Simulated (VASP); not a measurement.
# Pb: saddle point by the improved dimer method

Pb, defect, 15 atoms in the cell. PBE, improved dimer method; PAW potentials Pb_d (PBE set).

Path: a Pb atom hops into a neighbouring Pb vacancy; Atoms free in the vibrations (from 0): 1, 3, 7, 8, 9.

## Input

INCAR.step1:
```
SYSTEM = Pb
PREC = Accurate ; ENCUT = 250
EDIFF = 1E-7 ; ISMEAR = 1
SIGMA = 0.1 ; LREAL = .False.
LASPH = .True. ; NELM = 100
ALGO = Normal ; LWAVE = .False.
LCHARG = .False. ; ISYM = 0
KPAR = 4 ; IBRION = 2
NSW = 100 ; ISIF = 2
EDIFFG = -0.005 ; POTIM = 0.5
```

INCAR.step2, as INCAR.step1 but for:
```
- EDIFF = 1E-7
- EDIFFG = -0.005
+ EDIFF = 1E-6
+ EDIFFG = -0.02
```

INCAR.step3, as INCAR.step2 but for:
```
- IBRION = 2
- NSW = 100
- ISIF = 2
- POTIM = 0.5
+ IBRION = 44
+ NSW = 600
```

INCAR.step4, as INCAR.step3 but for:
```
- EDIFF = 1E-6
- IBRION = 44
- NSW = 600
- EDIFFG = -0.02
+ EDIFF = 1E-7
+ IBRION = 5
+ NFREE = 2
+ POTIM = 0.015
+ NSW = 1
```

KPOINTS:
```
k-points
0
Gamma
  2 2 2
```

POSCAR.step1:
```
Pb
1.0
    0.0000000000      6.8780001110      6.8780001110
    6.8780001110      0.0000000000      6.8780001110
    6.8780001110      6.8780001110      0.0000000000
Pb
15
Direct
    0.1250000000      0.1250000000      0.6250000000
    0.1250000000      0.6250000000      0.1250000000
    0.1250000000      0.6250000000      0.6250000000
    0.6250000000      0.1250000000      0.1250000000
    0.6250000000      0.1250000000      0.6250000000
    0.6250000000      0.6250000000      0.1250000000
    0.6250000000      0.6250000000      0.6250000000
    0.0000000000      0.0000000000      0.0000000000
    0.0000000000      0.0000000000      0.5000000000
    0.0000000000      0.5000000000      0.0000000000
    0.0000000000      0.5000000000      0.5000000000
    0.5000000000      0.0000000000      0.0000000000
    0.5000000000      0.0000000000      0.5000000000
    0.5000000000      0.5000000000      0.0000000000
    0.5000000000      0.5000000000      0.5000000000
```

POSCAR.step2:
```
Pb
1.0
    0.0000000000      6.8780001110      6.8780001110
    6.8780001110      0.0000000000      6.8780001110
    6.8780001110      6.8780001110      0.0000000000
Pb
15
Direct
    0.1250000000      0.1250000000      0.6250000000
    0.1250000000      0.6250000000      0.1250000000
    0.1250000000      0.6250000000      0.6250000000
    0.6250000000      0.1250000000      0.1250000000
    0.6250000000      0.1250000000      0.6250000000
    0.6250000000      0.6250000000      0.1250000000
    0.6250000000      0.6250000000      0.6250000000
    0.1250000000      0.1250000000      0.1250000000
    0.0000000000      0.0000000000      0.5000000000
    0.0000000000      0.5000000000      0.0000000000
    0.0000000000      0.5000000000      0.5000000000
    0.5000000000      0.0000000000      0.0000000000
    0.5000000000      0.0000000000      0.5000000000
    0.5000000000      0.5000000000      0.0000000000
    0.5000000000      0.5000000000      0.5000000000
```

POSCAR.step3:
```
Pb                                      
1.0
    0.0000000000      6.8780001110      6.8780001110
    6.8780001110      0.0000000000      6.8780001110
    6.8780001110      6.8780001110      0.0000000000
Pb
15
Direct
    0.0931080305      0.1064740369      0.6653461026
    0.0990377398      0.6662205901      0.0980130460
    0.1015328962      0.6302153426      0.6320560445
    0.6616858217      0.1031740266      0.1048560222
    0.6319765253      0.0992193784      0.6342263997
    0.6349953276      0.6324574384      0.1006697889
    0.6228865877      0.6262530122      0.6256001796
    0.0562108676      0.0591206575      0.0621748916
    0.0214468622      0.0193429364      0.4474389417
    0.0190767022      0.4511507865      0.0153775289
    0.0183710302      0.4830746818      0.4796623737
    0.4499939830      0.0192662125      0.0175842493
    0.4868578284      0.0092309915      0.4814267713
    0.4865043187      0.4808486235      0.0131796683
    0.4913480046      0.4931846923      0.4899778913

    0.1038363008      0.1038321077     -0.0880625460
    0.1038267335     -0.0880589193      0.1038297205
   -0.1306863675     -0.1027916872     -0.1027844732
   -0.0880540483      0.1038298350      0.1038321952
   -0.1027839473     -0.1306888100     -0.1027784407
   -0.1027872392     -0.1027859853     -0.1306814263
   -0.0060882714     -0.0060904739     -0.0060864593
    0.4448143026      0.4448206121      0.4448175036
    0.1046007993      0.1046074939     -0.0884683384
    0.1045925537     -0.0884703301      0.1045970755
   -0.1324060783     -0.1015219382     -0.1015338770
   -0.0884742412      0.1045973427      0.1045940874
   -0.1015231347     -0.1324031229     -0.1015365014
   -0.1015261961     -0.1015291141     -0.1323999438
   -0.0073411659     -0.0073470103     -0.0073385761
```

POSCAR.step4:
```
Pb
1.0
    0.0000000000      6.8780001110      6.8780001110
    6.8780001110      0.0000000000      6.8780001110
    6.8780001110      6.8780001110      0.0000000000
Pb
15
Selective dynamics
Direct
    0.0951906767      0.1008250569      0.6716782536  F F F
    0.0997223678      0.6726784682      0.0941268389  T T T
    0.0917770752      0.6377937576      0.6363842960  F F F
    0.6712257837      0.0974650191      0.1004460379  T T T
    0.6382708871      0.0902742357      0.6368966019  F F F
    0.6382849417      0.6386771134      0.0904812502  F F F
    0.6251090204      0.6236924264      0.6246858017  F F F
    0.0561392710      0.0590616099      0.0603601421  T T T
    0.0191334027      0.0188443308      0.4445274404  T T T
    0.0188972879      0.4450329321      0.0176703884  T T T
    0.0258626990      0.4808212891      0.4756769134  F F F
    0.4460712515      0.0200523475      0.0175026709  F F F
    0.4772167050      0.0240148425      0.4809857784  F F F
    0.4801169931      0.4789613144      0.0250960107  F F F
    0.4920141632      0.4910386636      0.4910714751  F F F
```

POSCAR.step5:
```
Pb
1.0
    0.0000000000      6.8780001110      6.8780001110
    6.8780001110      0.0000000000      6.8780001110
    6.8780001110      6.8780001110      0.0000000000
Pb
15
Selective dynamics
Direct
    0.1059241554      0.1059234714      0.6440659500  F F F
    0.1059239762      0.6440661907      0.1059237944  T T T
    0.1059235312      0.6440756596      0.6440759983  F F F
    0.6440663002      0.1059234756      0.1059238977  T T T
    0.6440759542      0.1059222824      0.6440764154  F F F
    0.6440760490      0.6440761428      0.1059229540  F F F
    0.6250003574      0.6250004638      0.6249997773  F F F
    0.0243517888      0.0243526426      0.0243522158  T T T
    0.0243529161      0.0243534293      0.4269469879  T T T
    0.0243530616      0.4269473235      0.0243531380  T T T
    0.0216310109      0.4927920501      0.4927924510  F F F
    0.4269459143      0.0243536405      0.0243536089  F F F
    0.4927919668      0.0216313462      0.4927921798  F F F
    0.4927924792      0.4927922419      0.0216305387  F F F
    0.4927905386      0.4927896397      0.4927900927  F F F
```

Commands (each step's output is kept before the next begins):
```
cat potpaw_PBE.64/Pb_d/POTCAR > POTCAR
cp INCAR.step1 INCAR
cp POSCAR.step1 POSCAR
mpirun -np 8 vasp_std > vasp.out
cp INCAR.step2 INCAR
cp POSCAR.step2 POSCAR
mpirun -np 8 vasp_std > vasp.out
# the block under the positions in POSCAR is the starting axis: the straight line between the two relaxed ends
cp INCAR.step3 INCAR
cp POSCAR.step3 POSCAR
mpirun -np 8 vasp_std > vasp.out
# POSCAR: the saddle point
cp INCAR.step4 INCAR
cp POSCAR.step4 POSCAR
mpirun -np 8 vasp_std > vasp.out
# POSCAR: the relaxed minimum
cp POSCAR.step5 POSCAR
mpirun -np 8 vasp_std > vasp.out
```

## Result

- Barrier (eV): 0.105
- Barrier with zero-point energies (eV): 0.095
- Imaginary frequency (cm⁻¹): 39
- Imaginary modes at the saddle: 1
- Attempt frequency (THz): 9.9
- Force evaluations of the dimer: 25
- Largest force left (eV/Å): 0.0107

Vibrations (cm⁻¹; a negative value is imaginary):

| Mode | Minimum | Saddle |
|---|---|---|
| 1 | 97 | 73 |
| 2 | 89 | 66 |
| 3 | 71 | 64 |
| 4 | 69 | 63 |
| 5 | 66 | 61 |
| 6 | 58 | 56 |
| 7 | 57 | 55 |
| 8 | 57 | 54 |
| 9 | 56 | 53 |
| 10 | 56 | 52 |
| 11 | 51 | 50 |
| 12 | 51 | 24 |
| 13 | 49 | 22 |
| 14 | 35 | 18 |
| 15 | 12 | -39 |

Harmonic rate, classical:

| Temperature (K) | Jumps per second |
|---|---|
| 300 | 1.7e+11 |

The cell is Pb (16 atoms) with one Pb atom missing.

The host is diamond-type Pb, which isn't the element's stable structure.

Limits: the cell holds 15 atoms, so the vacancy or interstitial meets its own images and the barrier isn't that of a lone defect; the attempt frequency counts five atoms alone, the hopping one and four around it, while all others are held.

VASP 6.6.1 took 2675 s on 8 cores (Intel Xeon 6975P-C (Granite Rapids)), a shared host.
